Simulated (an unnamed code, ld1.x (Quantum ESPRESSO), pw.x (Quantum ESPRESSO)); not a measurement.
## Equation-of-state test of one TM potential (hafnium)

- Element: Hf (Z = 72)
- Generator: ld1.x (Quantum ESPRESSO) 7.5
- Type: norm-conserving Troullier–Martins (Kleinman–Bylander form)
- Functional: PBEsol
- Relativity: scalar-relativistic
- Frozen core: [Xe] 4f14
- Valence charge: 4
- Reference configuration: 5d2 6s2 6p0
- Partial waves: 6s (bound): rc 3.15 bohr; 6p (bound, empty): rc 3.85 bohr; 5d (bound): rc 1.80 bohr
- Local potential: all-electron potential smoothed inside 2.35 bohr (lloc = -2)
- Core correction: none

Atomic tests: cutoffs needed: 21 Ry and 30 Ry (the cutoffs (Ry, on a coarse ladder) from which the occupation-weighted sum of valence levels, in a spherical-Bessel basis at the reference potential, stays within 10 and 1 mRy of its value at 400 Ry); ghost test: no extra level below or beside the all-electron valence levels (s, p, d, f tested) (spherical-Bessel basis up to 400 Ry, 20 bohr box); largest excitation error: +102 meV (all-electron minus pseudo) for 5d1 6s0 6p0, out of 7 test configurations.

Crystal test: sc Hf in pw.x 7.5, no spin, 11³ k-points, Fermi–Dirac smearing 0.01 Ry, cutoffs 40/160 Ry. The lattice is a test structure that the element need not adopt, and mesh and smearing are coarse.

pw.x input:

```
&control
  calculation='scf', prefix='x', pseudo_dir='./', outdir='./tmp', tstress=.true., disk_io='none'
/
&system
  ibrav=0, nat=1, ntyp=1, ecutwfc=40, ecutrho=160, nbnd=9,
  occupations='smearing', smearing='fd', degauss=0.01
/
&electrons
  conv_thr=1e-09, mixing_beta=0.4, electron_maxstep=70
/
ATOMIC_SPECIES
Hf 1.0 Hf.UPF
CELL_PARAMETERS angstrom
  2.87493258 0.00000000 0.00000000
  0.00000000 2.87493258 0.00000000
  0.00000000 0.00000000 2.87493258
ATOMIC_POSITIONS crystal
Hf 0.0000 0.0000 0.0000
K_POINTS automatic
11 11 11 0 0 0
```

```bash
pw.x < Hf.scf.in > Hf.scf.out
```

**Question.** How does the run end?

**Answer.** It converges; the pressure is -2.34 GPa against -0.53 GPa from all-electron LAPW. The largest radius (3.85 bohr) exceeds half the bond length (2.72 bohr), so the spheres overlap, which is one possible source of error among others. This is a poor potential for the solid. The logarithmic derivative shows an extra or strongly shifted pseudo pole above the reference energy (s near 0.75 Ry, p near 1.81 Ry). The log shows:

```
     using ibrav=0 with symmetry is DISCOURAGED, use correct ibrav instead
     lattice parameter (alat)  =       5.4328  a.u.
     unit-cell volume          =     160.3539 (a.u.)^3
     number of electrons       =         4.00
     number of Kohn-Sham states=            9
     kinetic-energy cutoff     =      40.0000  Ry
     charge density cutoff     =     160.0000  Ry
     scf convergence threshold =      1.0E-09
     Exchange-correlation= PBESOL
     number of k points=    56  Fermi-Dirac smearing, width (Ry)=  0.0100
     iteration #  1     ecut=    40.00 Ry     beta= 0.40
     total energy              =      -6.04745235 Ry
     estimated scf accuracy    <       0.00586361 Ry
     iteration #  2     ecut=    40.00 Ry     beta= 0.40
     total energy              =      -6.04803298 Ry
     estimated scf accuracy    <       0.00169192 Ry
     iteration #  3     ecut=    40.00 Ry     beta= 0.40
     total energy              =      -6.04832673 Ry
     estimated scf accuracy    <       0.00015294 Ry
     iteration #  4     ecut=    40.00 Ry     beta= 0.40
     total energy              =      -6.04835401 Ry
     estimated scf accuracy    <       0.00000104 Ry
     iteration #  5     ecut=    40.00 Ry     beta= 0.40
     total energy              =      -6.04835471 Ry
     estimated scf accuracy    <       0.00000033 Ry
     iteration #  6     ecut=    40.00 Ry     beta= 0.40
     the Fermi energy is     7.5950 ev
!    total energy              =      -6.04835477 Ry
     estimated scf accuracy    <          8.7E-10 Ry
     smearing contrib. (-TS)   =      -0.00740563 Ry
     The total energy is F=E-TS. E is the sum of the following terms:
     one-electron contribution =       4.36849395 Ry
     hartree contribution      =       0.05771004 Ry
     xc contribution           =      -2.11115516 Ry
     ewald contribution        =      -8.35599797 Ry
     convergence has been achieved in   6 iterations
          total   stress  (Ry/bohr**3)                   (kbar)     P=      -23.45
     Message from routine punch:
     Nothing written, as per user request (disk_io='none')
```

Timing: one of the runs behind this took 4 s of wall time on one thread of Intel Xeon Platinum 8488C. The machine was shared with other jobs, which can slow a run.
